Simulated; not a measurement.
YTe, relaxed from a PbO-type start to space group Pm-3m (read at 0.02 Å)

The computed numbers are results of PBE, scalar-relativistic (no spin polarisation) in a plane-wave PAW code at 420 eV, Γ-centred 6×6×10 mesh, 0.05 eV Gaussian smearing. The datasets are the program's generated set soft_2.

```yaml
crystal:
  lattice:
    - [5.35147, 0.00000, 0.00000]
    - [0.00000, 5.35147, 0.00000]
    - [0.00000, 0.00000, 3.78388]
  atoms:
    - { symbol: Y, position: [0.50000, 0.00000, 0.50000] }
    - { symbol: Y, position: [0.00000, 0.50000, 0.50000] }
    - { symbol: Te, position: [0.00000, 0.00000, 0.00000] }
    - { symbol: Te, position: [0.50000, 0.50000, 0.00000] }
```

The start was a prototype's sites filled with these elements. The Crystallography Open Database lists the compound in space group Fm-3m (rock salt), so this is a trial structure.

The run above is the reference. The same cell was run again with other input settings; several of them aren't fit for production, so the rows show the settings' effect and aren't properties of the material.

| keys changed | outcome | ΔE (meV/atom) | P (GPa) | gap on the mesh (eV) | cell moment (μB) | largest force component (eV/Å) | SCF iterations | rough core-seconds | new warnings |
| --- | --- | --- | --- | --- | --- | --- | --- | --- | --- |
| none (reference) | converged | 0.0 | 0.0 | metal | – | 0.000 | – | – | – |
| scf.occupations.width: 0.05 → 0.15; scf.n_extra_bands: 8; basis.ecutwfc: 420 → "500 eV" | converged | -1.2 | 0.1 | metal | – | 0.000 | 6 | 11 | – |
| hamiltonian.pseudopotentials: {"kind": "nc"}; crystal.symmetry: {"detect": false} | converged | – | -3.5 | metal | – | 0.000 | 7 | 60 | cutoff below recommended |
| accuracy: "medium"; hamiltonian.pseudopotentials: {"kind": "paw", "source": "jth"} | converged | – | 0.2 | metal | – | 0.000 | 7 | 6 | cutoff below recommended; radial quadrature taken |
| basis.ecutwfc: 420 → "500 eV" | converged | -0.5 | 0.0 | metal | – | 0.000 | 6 | 10 | – |
| basis.xc_grid: 1; scf.mixing.algorithm: "msr1"; scf.mixing.beta: 0.7; scf.mixing.ndim: 16 | converged | 0.0 | 0.0 | metal | – | 0.000 | 6 | 8 | – |
| scf.algorithm: "density_mixing" | converged | 0.0 | 0.0 | metal | – | 0.000 | 6 | 8 | – |

ΔE is the energy with the smearing extrapolated to zero. It is left out where the change alters the Hamiltonian or the spin treatment. The varied runs start from atomic densities (corrected by the program's trained start where that serves), with the default search for lower states unless a row changes it.

(1) What happens with these changes: scf.occupations.method: "gaussian" → "cold"; scf.occupations.width: 0.05 → 0.005; scf.convergence.dr2_threshold: 1e-05?

Answer:

(1) outcome converged, ΔE (meV/atom) 0.2, P (GPa) 0.0, gap on the mesh (eV) metal, largest force component (eV/Å) 0.000, SCF iterations 4, rough core-seconds 7, new warnings force scf threshold loose; stress scf threshold loose.

Changing scf.algorithm only steers the path to self-consistency, so the energy stays within 0.5 meV/atom.

Other pseudopotential files need their own cutoff; where it is too low, pressure and moments show the cutoff and not the files.

2 further runs (cut off, refused for memory, with changed atoms or starts, or in doubt) are left out.

Of the reference: These numbers lack spin–orbit coupling.

Hardware used for the timed runs behind this: 2 threads of Arm Neoverse V2. The hosts were shared with other jobs. The program was a development build.
